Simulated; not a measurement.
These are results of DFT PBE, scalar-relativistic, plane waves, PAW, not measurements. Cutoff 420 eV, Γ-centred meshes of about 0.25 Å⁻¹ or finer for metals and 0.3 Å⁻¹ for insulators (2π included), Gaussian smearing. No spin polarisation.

These are static total energies at zero pressure.

Compare these two cells of Ca4Ge2N, each relaxed at this level.

A.

```
Ca Ge N
1.0
     4.71490    0.00000    0.00000
     0.00000    4.71490    0.00000
     0.00000    0.00000    7.69385
Ca Ge N
4 2 1
Cartesian
  0.0000 2.3575 0.0000
  2.3575 0.0000 0.0000
  0.0000 0.0000 5.3984
  0.0000 0.0000 2.2954
  2.3575 2.3575 5.1857
  2.3575 2.3575 2.5081
  0.0000 0.0000 0.0000
```

B.

```
Ca Ge N
1.0
     6.31100    0.00000    0.00000
    -3.15550    5.46549    0.00000
     0.00000    0.00000    4.88428
Ca Ge N
4 2 1
Direct
  0.63910 0.00000 0.00000
  0.00000 0.63910 0.00000
  0.36090 0.36090 0.00000
  0.00000 0.00000 0.50000
  0.33333 0.66667 0.50000
  0.66667 0.33333 0.50000
  0.00000 0.00000 0.00000
```

Problem. Which would you expect to be lower, and how large is the difference?

Solution. B is lower, by 44 meV/atom. A has space group P4/mmm (No. 123), 24.4 Å³/atom and no gap on its mesh; B has space group P-62m (No. 189), 24.1 Å³/atom and no gap. Counting Ge or N atoms around Ca (for each partner element, those within 1.25 times its shortest distance or 1.15 times the sum of covalent radii, where it is the nearest in units of that sum or under 1.3; a plus sign parts groups by distance over the sum of covalent radii; a slash parts the counts of unlike sites), A has Ca 1+4/2+4 and B has Ca 1+4/2+6. Both come from trial cells of a structure search, whose lowest cell (I4/mmm, 24.7 Å³/atom) lies 13 meV/atom below the lower of the two.

A magnetic state wasn't ruled out in cells without spin, among them P4/mmm, P-62m. Cells relaxed within their symmetry can be saddle points. Some structure types and database cells were kept out of the candidates from the start, so a known form may be missing.

Cost: 3 of the runs behind this (PBE cell relaxation; inputs of 7 atoms) took 79 s to 3.1 min of wall time each, on one thread of Intel Xeon at 2.7 GHz. Launch command: `dft run input.yaml --threads 1 --pin off --max-ram 2560MiB --backend cpu --events-out ev --progress --plain --runs-dir out`. The hosts were shared, and the program was a development build.
